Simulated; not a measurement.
Zn2TeS, ordered on the zincblende lattice with 4 atoms a cell was relaxed with r2SCAN, strained in 2 ways (changes of length per length), its atoms relaxed again with r2SCAN, and run with r2SCAN. (Calculated; spin-unpolarised; the phase may be known or hypothetical.)

Xy shear, engineering strain (angle) +0.39 %. Input:
```yaml
crystal:
  lattice:
    - [4.0824694036, 0.0079608153, 0.0]
    - [0.0079608153, 4.0824694036, 0.0]
    - [0.0, 0.0, 5.7243019653]
  atoms:
    - { symbol: S, position: [0.0, 0.0, 0.0] }
    - { symbol: Zn, position: [0.0, 0.5, 0.7813421489] }
    - { symbol: Te, position: [0.5, 0.5, 0.5] }
    - { symbol: Zn, position: [0.5, 0.0, 0.2186578511] }
kpoints:
  mp_grid: { grid: [6, 6, 4] }
  band_path:
    path:
      - [0.0, 0.0, 0.0]
      - [0.0, 0.5, 0.0]
      - [0.5, 0.5, 0.0]
      - [0.0, 0.0, 0.5]
      - [0.0, 0.5, 0.5]
      - [0.5, 0.5, 0.5]
    npoints: 1
hamiltonian:
  xc: r2scan
scf:
  occupations: { method: fixed }
  n_extra_bands: 5
output:
  forces: true
  stress: true
  eigenvalues: true
  write_density: true
  write_potential: true
  elf: true
  volumetric_format: npy
```

Main results, then levels in eV from the Fermi energy at the points of the path (names of the unstrained zone, bands numbered from 0):
```
Crystal: 4 atoms, lattice volume = 95.404 Å³
Basis set: ecut = 500 eV, 2461 PW (Γ)
Symmetry: 4 space group operations
Space group: C222 (ITA 21)
k-points: 39 of 144 (time reversal used)
Free energy (F): -14554.805905 eV
Fermi energy:    6.568311 eV
--- Forces (eV/Å), atoms counted from 1 ---
  atom   1  S       0.00000      0.00000      0.00000
  atom   2  Zn      0.00000      0.00000      0.00308
  atom   3  Te      0.00000      0.00000      0.00000
  atom   4  Zn      0.00000      0.00000    -0.00308
--- Stress (GPa, compression-positive) ---
       -0.016448      -0.073590       0.000000
       -0.073590      -0.016448       0.000000
        0.000000       0.000000      -0.020282
  P = ⅓ Tr σ = -0.0177 GPa (-0.177 kbar)
```
```tsv
point	band_19	band_20	band_21	band_22	band_23	band_24	band_25
Γ	-2.799	-0.343	-0.012	0.000	1.412	3.070	3.435
X	-2.887	-2.761	-2.092	-0.339	3.463	4.771	5.315
M	-2.952	-2.462	-2.444	-2.021	2.595	3.153	3.169
Z	-2.395	-2.394	-0.741	-0.738	3.201	3.506	4.192
R	-2.068	-1.295	-1.071	-0.250	2.008	3.325	5.798
A	-3.235	-3.084	-3.075	-2.797	4.999	5.155	5.177
```

With r2SCAN the gap is 1.41 eV and direct, at Γ. The mean stress is close to zero (-0.02 GPa).

**Question.** Epitaxial +1.37 % in the xy plane, free normal strain -1.62 % gives these blocks instead:
```yaml
crystal:
  lattice:
    - [4.1383992344, 0.0, 0.0]
    - [0.0, 4.1383992344, 0.0]
    - [0.0, 0.0, 5.6314697363]
  atoms:
    - { symbol: S, position: [0.0, 0.0, 0.0] }
    - { symbol: Zn, position: [0.0, 0.5, 0.7817239843] }
    - { symbol: Te, position: [0.5, 0.5, 0.5] }
    - { symbol: Zn, position: [0.5, 0.0, 0.2182760157] }
```
What comes out?

**Answer.**
```
Crystal: 4 atoms, lattice volume = 96.447 Å³
Basis set: ecut = 500 eV, 2469 PW (Γ)
Symmetry: 8 space group operations
Space group: P-4m2 (ITA 115)
k-points: 30 of 144 (time reversal used)
Free energy (F): -14554.797177 eV
Fermi energy:    6.352690 eV
--- Forces (eV/Å), atoms counted from 1 ---
  atom   1  S       0.00000      0.00000      0.00000
  atom   2  Zn      0.00000      0.00000      0.00134
  atom   3  Te      0.00000      0.00000      0.00000
  atom   4  Zn      0.00000      0.00000    -0.00134
--- Stress (GPa, compression-positive) ---
       -1.059637       0.000000       0.000000
        0.000000      -1.059637       0.000000
        0.000000       0.000000       0.003057
  P = ⅓ Tr σ = -0.7054 GPa (-7.054 kbar)
```
```tsv
point	band_19	band_20	band_21	band_22	band_23	band_24	band_25
Γ	-2.768	-0.208	0.000	0.000	1.447	2.968	3.413
X	-2.684	-2.576	-2.049	-0.398	3.440	4.669	5.341
M	-2.775	-2.259	-2.259	-1.906	2.749	3.298	3.359
Z	-2.335	-2.335	-0.754	-0.754	3.142	3.591	4.184
R	-2.021	-1.111	-0.914	-0.297	2.029	3.370	5.756
A	-3.082	-2.947	-2.947	-2.726	5.199	5.317	5.317
```
The r2SCAN gap is direct at Γ: 1.45 eV. The mean pressure at these positions is -0.71 GPa, compression counted positive.

No spin-orbit coupling is included; it can move band edges with weight on the heavy atoms by tenths of an eV.

Time and hardware: of two timed runs behind this (r2SCAN single point; inputs of 4 atoms), the shorter needed 6 s of wall time and the longer 7.1 s, on 4 threads of Arm Neoverse V2. Launch command: `dft run input.yaml --threads 4 --pin off --max-ram 3686MiB --backend cpu --events-out ev --progress --plain --runs-dir out`. The hosts were shared, so the times are rough. The program was a development build.
